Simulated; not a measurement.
Computed with an electronic-structure code, DFT PBE, scalar-relativistic, plane waves, PAW. All cells share a 420 eV cutoff and Γ-centred k meshes spaced at most about 0.3 Å⁻¹ (about 0.25 or finer for metals, 2π included). No spin polarisation.

Each guess is relaxed in cell and atoms at zero pressure, on a coarse mesh first where it starts far from rest and then on a converged one. The steps can't lower the symmetry of the start, but it can rise. Energies are static (0 K, no zero-point motion).

Two unrelaxed guesses for Zn2GeN3:

A.

```yaml
crystal:
  lattice:
    - [2.22639, -4.78661, 0.00000]
    - [2.22639, 4.78661, 0.00000]
    - [0.00000, 0.00000, 3.49423]
  atoms:
    - { symbol: Zn, position: [0.65950, 0.34050, 0.50000] }
    - { symbol: Zn, position: [0.34050, 0.65950, 0.50000] }
    - { symbol: Ge, position: [0.00000, 0.00000, 0.00000] }
    - { symbol: N, position: [0.50000, 0.50000, 0.00000] }
    - { symbol: N, position: [0.85690, 0.14310, 0.50000] }
    - { symbol: N, position: [0.14310, 0.85690, 0.50000] }
```

B.

```yaml
crystal:
  lattice:
    - [2.50272, 1.44495, 3.73194]
    - [-2.50272, 1.44495, 3.73194]
    - [0.00000, -2.88989, 3.73194]
  atoms:
    - { symbol: Zn, position: [0.62707, 0.62707, 0.62707] }
    - { symbol: Zn, position: [0.37293, 0.37293, 0.37293] }
    - { symbol: Ge, position: [0.00000, 0.00000, 0.00000] }
    - { symbol: N, position: [0.00000, 0.50000, 0.00000] }
    - { symbol: N, position: [0.50000, 0.00000, 0.00000] }
    - { symbol: N, position: [0.00000, 0.00000, 0.50000] }
```

Question: Where do they end, and which end is lower?

Answer: A ends lower, by 0.62 eV/atom. A: Cmmm at 12.4 Å³/atom → Cmmm at 10.6 Å³/atom; B: R-3m at 13.5 Å³/atom → R-3m at 11.2 Å³/atom. Counting N atoms around Ge and Zn (those within 1.25 times the shortest such distance or 1.15 times the sum of covalent radii), the end of A has Zn 5, Ge 6 and the end of B has Zn 3, Ge 6. End of A. Conventional cell: a = 4.338 Å, b = 9.567 Å, c = 3.072 Å. Zn is surrounded by 5 N at 2.02–2.17 Å; Ge is surrounded by 4 N at 2.02 Å and 2 N at 2.17 Å; around N on a site of symmetry mmm lie 4 Zn at 2.12 Å and 2 Ge at 2.17 Å; 1 more site not described. End of B. Conventional cell: a = 5.453 Å, c = 7.822 Å. Zn has 3 N at 2.09 Å; around Ge lie 6 N at 2.04 Å; around N lie 2 Ge at 2.04 Å and 2 Zn at 2.09 Å.

Cells without such a test can be saddle points. Shaken at random and relaxed again, the end of A falls into a cell with space group Amm2 (No. 38), 109 meV/atom lower and the lowest form computed, so it is a saddle point or a shallow minimum. Even the lowest of the cells shown lies +0.38 eV/atom against the elements. In Cmmm, R-3m an odd number of electrons in the primitive cell allows no gap without spin; a larger cell or a magnetic state could open one. Some candidate types were left out of the draw beforehand, so a known form may be missing.
